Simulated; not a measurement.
## Orderings of BeZn2Se3 on the zinc blende lattice

Level of theory: DFT PBE, scalar-relativistic, plane waves, PAW. All cells share a 420 eV cutoff and Γ-centred k meshes spaced about 0.3 Å⁻¹ or finer (0.25 for metals, 2π included). No spin polarisation.

These are static total energies at zero pressure. Each row is a relaxed arrangement of Be and Zn on shared sites of the zinc blende type. The column n gives the unlike atoms among the 12 nearest shared sites, averaged over those sites; energies count from the lowest row.

| row | space group | source | atoms | n (of 12) | V (Å³/atom) | gap on mesh (eV) | ΔE (meV/atom) |
| --- | --- | --- | --- | --- | --- | --- | --- |
| 1 | P3m1 (No. 156) | invented | 6 | 4.00 | 21.46 | 1.75 | 27.3 |
| 2 | I-4m2 (No. 119) | invented | 6 | 5.33 | 21.37 | 1.83 | ? |
| 3 | Imm2 (No. 44) | invented | 6 | 6.67 | 21.31 | 1.86 | 3.1 |
| 4 | Cc (No. 9) | invented | 12 | 6.67 | 21.27 | 1.95 | 0.0 |

The cell of row 2:

```
Be Zn Se
1.0
    -1.95272    1.95272    8.40556
     1.95272   -1.95272    8.40556
     1.95272    1.95272   -8.40556
Be Zn Se
1 2 3
Direct
  0.00000 0.00000 0.00000
  0.33864 0.33864 0.00000
  0.66136 0.66136 0.00000
  0.75000 0.25000 0.50000
  0.42809 0.92809 0.50000
  0.07191 0.57191 0.50000
```

**Question.** Estimate the missing energy, and say where the row ranks.

**Answer.** 14.3 meV/atom, above row 3 and below row 1. The energy falls with n on the whole, though n alone doesn't fix it. Rows 3 and 4 share n and still differ by 3.1 meV/atom, so farther pairs, strain or a change of electronic state count too. Row 2: Be is surrounded by 4 Se at 2.30 Å; around Zn lie 4 Se at 2.46 Å; Se on a site of symmetry -4m2 is surrounded by 4 Zn at 2.46 Å; Se on a site of symmetry 2mm has 2 Be at 2.30 Å and 2 Zn at 2.46 Å.

Kohn–Sham gaps at this level usually fall short of measured ones. The lowest form computed is outside the table: Cmc2_1, 1 meV/atom below the lowest row. Only small cells were tried; in real samples the shared sites are often disordered. Some structure types and database cells were kept out of the candidates from the start, so a known form may be missing.

Wall-clock times, where recorded: PBE cell relaxation (10 runs, 6 to 12 atoms), 8.7 s to 3.4 min each on one thread; PBE phonon run, 21 min on 3 threads. They ran on AMD EPYC 9R45 (Zen 5). Launch command of the longest: `dft run input.yaml --threads 3 --pin off --max-ram 7680MiB --backend cpu --events-out ev --progress --plain --runs-dir out`. Each time covers all that its run computed. The hosts were shared, and the program was a development build.
